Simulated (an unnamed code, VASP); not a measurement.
## ZrH2 in VASP and in the unnamed code

File INCAR:

```
SYSTEM = ZrH2
PREC = Accurate
ENCUT = 520
EDIFF = 1E-6
ISMEAR = 0
SIGMA = 0.05
LREAL = .False.
LASPH = .True.
NELM = 100
ALGO = Normal
ISIF = 2
LWAVE = .False.
LCHARG = .True.
GGA = PS
LELF = .True.
LVHAR = .True.
NBANDS = 14
```

The input KPOINTS:

```
Automatic mesh
0
Gamma
  10 10 10
  0 0 0
```

Contents of POSCAR:

```
ZrH2
1.0
    0.0000000000      2.3976377971      2.3976377971
    2.3976377971      0.0000000000      2.3976377971
    2.3976377971      2.3976377971      0.0000000000
Zr H
1 2
Direct
    0.0000000000      0.0000000000      0.0000000000
    0.2500000000      0.2500000000      0.2500000000
    0.7500000000      0.7500000000      0.7500000000
```

Input for the unnamed code:

```yaml
crystal:
  lattice:
    - [0.0, 2.3976377971, 2.3976377971]
    - [2.3976377971, 0.0, 2.3976377971]
    - [2.3976377971, 2.3976377971, 0.0]
  atoms:
    - { symbol: Zr, position: [0.0, 0.0, 0.0] }
    - { symbol: H, position: [0.25, 0.25, 0.25] }
    - { symbol: H, position: [0.75, 0.75, 0.75] }
basis:
  ecutwfc: 420
  ecutrho_ratio: 4
kpoints:
  mp_grid: { grid: [10, 10, 10] }
hamiltonian:
  xc: pbesol
scf:
  occupations: { method: gaussian, width: 0.05 }
output:
  forces: true
  stress: true
  eigenvalues: true
```

Alike in both runs: task single point; functional PBEsol; k mesh 10 × 10 × 10; occupations gaussian, width 0.05 eV; no spin polarisation.

|  | VASP | unnamed code |
| --- | --- | --- |
| version | VASP 6.6.1 | unnamed code |
| potentials or method | VASP PAW PBE potentials, release 64 (Zr_sv, H) | scalar-relativistic, plane waves, PAW |
| plane-wave cutoff (eV) | 520 | 420 |
| valence electrons in the cell | 14 | 14 |

```csv
,VASP,unnamed code,unnamed code less VASP
pressure (GPa),-2.8,-2.8,-0.03
```

Caveats: the PAW data sets were made with another functional, which shifts forces and pressure a little (VASP).
